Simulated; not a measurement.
Method: DFT PBE, scalar-relativistic, plane waves, PAW. All cells share a 420 eV cutoff and Γ-centred k meshes spaced at most about 0.3 Å⁻¹ (about 0.25 or finer for metals, 2π included). No spin polarisation.

These are static total energies at zero pressure.

**Question.** Order these relaxed structures of TaIn₄ by energy, lowest first, with the energy over the lowest of them.
A.

```
Ta In
1.0
    -3.28391    3.28391    3.28391
     3.28391   -3.28391    3.28391
     3.28391    3.28391   -3.28391
Ta In
1 4
Direct
  0.00000 0.00000 0.00000
  0.00000 0.50000 0.00000
  0.50000 0.00000 0.00000
  0.00000 0.00000 0.50000
  0.50000 0.50000 0.50000
```

B.

```
Ta In
1.0
     7.76493    0.00000    0.00000
     0.00000    7.76493    0.00000
     0.00000    0.00000    3.10281
Ta In
1 4
Direct
  0.00000 0.00000 0.50000
  0.68365 0.00000 0.00000
  0.31635 0.00000 0.00000
  0.00000 0.68365 0.00000
  0.00000 0.31635 0.00000
```

C.

```
Ta In
1.0
     6.67978    0.00000    0.00000
     0.00000    6.67978    0.00000
     0.00000    0.00000    5.61967
Ta In
2 8
Direct
  0.00000 0.00000 0.25000
  0.00000 0.00000 0.75000
  0.33994 0.78726 0.50000
  0.21274 0.66006 0.00000
  0.78726 0.33994 0.00000
  0.33994 0.21274 0.00000
  0.78726 0.66006 0.50000
  0.66006 0.21274 0.50000
  0.21274 0.33994 0.50000
  0.66006 0.78726 0.00000
```

**Answer.** A (0 meV/atom), C (101 meV/atom), B (119 meV/atom). Forms: A Im-3m; C P4/mcc; B P4/mmm. Counting all near atoms (those within 1.25 times the shortest distance at each site; a plus sign parts nearer from farther groups): A has Ta 8, In 2+6; C has Ta 10, In 6+3; B has Ta 10, In 5+2. All come from invented guesses. The lowest form computed isn't among them: it has space group P4/nmm (No. 129), 25.1 Å³/atom and lies 57 meV/atom below the best shown. Even the lowest of the cells shown lies +0.16 eV/atom against the elements.

For metals, differences of a few meV/atom aren't resolved. Spin–orbit coupling, which can matter for Ta, is left out. Cells relaxed within their symmetry can be saddle points. Some types were kept out of the candidates beforehand, so the set may lack a known form.
